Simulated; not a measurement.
Input

```yaml
crystal:
  lattice:
    - [-1.5314092655, 1.5314092655, 1.5314092655]
    - [1.5314092655, -1.5314092655, 1.5314092655]
    - [1.5314092655, 1.5314092655, -1.5314092655]
  atoms:
    - { symbol: Ru, position: [0.0, 0.0, 0.0] }
hamiltonian:
  xc: blyp
  pseudopotentials:
    kind: paw
    paw:
      Ru: "pseudopotentials/Ru.paw"
basis:
  ecutwfc: 420
  fft_grid_basis: typed
kpoints:
  mp_grid: { grid: [16, 16, 16], shift: [0, 0, 0] }
magnetization:
  spin_polarized: false
scf:
  occupations: { method: fermi_dirac, width: 0.1 }
  lower_state_search: "off"
output:
  stress: true
```

and its output:

```
Engine: dft, aarch64-unknown-linux-gnu
Pseudopotentials: kind: paw
Pseudopotential: Ru, paw, valence charge 16, recommended cutoff 420 eV (normal) 
Functional definition: BLYP
  parameter beta = 0.0042
  parameter a = 0.04918
  parameter b = 0.132
  parameter c = 0.2533
  parameter d = 0.349
  exchange = b88_x(beta = beta)
  correlation = lyp_c(a = a, b = b, c = c, d = d)
Crystal: 1 atoms, lattice volume = 14.366 Å³
Basis set: ecut = 420 eV, 321 PW (Γ), exchange–correlation on 36×36×36 points (8 copies of the dense FFT grid, shifted against one another)
Bands: 12, of which v1, the nominal top of the filled ones, is band 8 counted from 1 (7 counted from 0)
Symmetry: 48 space group operations
Space group: Im-3m (ITA 229), of the structure as read, at distance tolerance 2.4e-5 Å
k-points: 145 of 4096
Non-local potential: Ru, projectors of the file, l = 0: 3, l = 1: 2, l = 2: 2, l = 3: 1
PAW form: soft (Blöchl's): semilocal exchange-correlation on the pseudo side does not see the compensation charge
PAW frozen core: Ru, regenerated for the run's functional, and the local potential with it (the file was generated under x = pbe(κ = 0.804, μ = 0.2195149727645171), c = pbe(β = 0.06672455060314922))
PAW one-centre angular grid: Ru, 590 points (default); XC on 64 Gauss nodes
Initial density: superposition of atomic densities (neutral atoms: chi_scale 0, normalization atom), corrected by the library's trained network
Initial wavefunctions: pseudopotential atomic-orbital guess
Functional: x = b88, c = lyp
SCF iter   1: F=—  HF=-5891.881446 eV  |F-HF|=—  |Δ(HF+E_count)|=         —  Δρ=1.54e-2  dr2=3.45e-2  ethr=1.77e-3  ⟨swp⟩=5.0  Hψ=9637  notcnv=0
SCF iter   2: F=—  HF=-5891.872848 eV  |F-HF|=—  |Δ(HF+E_count)|=   8.60e-3  Δρ=5.29e-3  dr2=2.18e-3  ethr=2.15e-4  ⟨swp⟩=2.7  Hψ=4239  notcnv=0
SCF iter   3: F=—  HF=-5891.872390 eV  |F-HF|=—  |Δ(HF+E_count)|=   4.58e-4  Δρ=1.95e-3  dr2=1.98e-4  ethr=1.36e-5  ⟨swp⟩=2.5  Hψ=2659  notcnv=0
SCF iter   4: F=—  HF=-5891.872540 eV  |F-HF|=—  |Δ(HF+E_count)|=   1.50e-4  Δρ=1.81e-4  dr2=1.81e-6  ethr=1.23e-6  ⟨swp⟩=2.3  Hψ=2839  notcnv=0
SCF iter   5: F=—  HF=-5891.872542 eV  |F-HF|=—  |Δ(HF+E_count)|=   2.80e-6  Δρ=1.76e-5  dr2=3.97e-8  ethr=1.13e-8  ⟨swp⟩=2.0  Hψ=2733  notcnv=0
SCF iter   6: F=-5891.872542 eV  HF=-5891.872542 eV  |F-HF|=1.64e-11  |Δ(HF+E_count)|=   1.05e-8  Δρ=1.21e-6  dr2=1.39e-10  ethr=2.48e-10  ⟨swp⟩=2.0  Hψ=6016  notcnv=0
SCF 1 converged in 6 iterations: F = -5891.872542 eV  dr2 = 1.39e-10
SCF converged after 6 iterations
Free energy (F): -5891.872542 eV
Harris-Foulkes:  -5891.872542 eV  (|F-HF|=1.64e-11)
Internal energy: -5891.802638 eV  (E = F + TS)
E sigma→0 (E₀):  -5891.837590 eV
Entropy (-TS):   -0.069904 eV (-69.904 meV/atom)
Fermi energy:    22.595371 eV
--- Per-component energies (eV) ---
  E_band       = -65.077045
  E_kinetic    = 514.766578
  E_local      = -1322.594005  (includes V_loc(G=0)·N_el)
  E_nonlocal   = 344.512897
  E_hartree    = 426.823948
  E_xc         = -186.830671
  E_vxc        = -234.135898  (∫ρ·V_xc dr)
  E_paw        = -3478.538443  (= ΣΔE_a)
  E_vpaw       = -221.274703  (= ΣTr[D̂ρ^β])
  E_aug_tail   = -0.000228  (compensation charges beyond the density's cutoff)
  E_ewald      = -2190.031790
  E_core_change = 0.089075  (= ΣΔE_core)
  E_smearing   = -0.069904  (= −TS)
  E_closure    = 0.000000  (closes the sum)
  Σ components = -5891.872542   (vs F -5891.872542, Δ=0.00e0)
--- Stress (GPa, compression-positive) ---
       10.812594      -0.000000       0.000000
        0.000000      10.812594       0.000000
       -0.000000       0.000000      10.812594
  P = ⅓ Tr σ = 10.8126 GPa (108.126 kbar)
```

The BLYP equation of state behind this took 0.77 s of wall time on 2 threads (processor not recorded). The program was a development build.
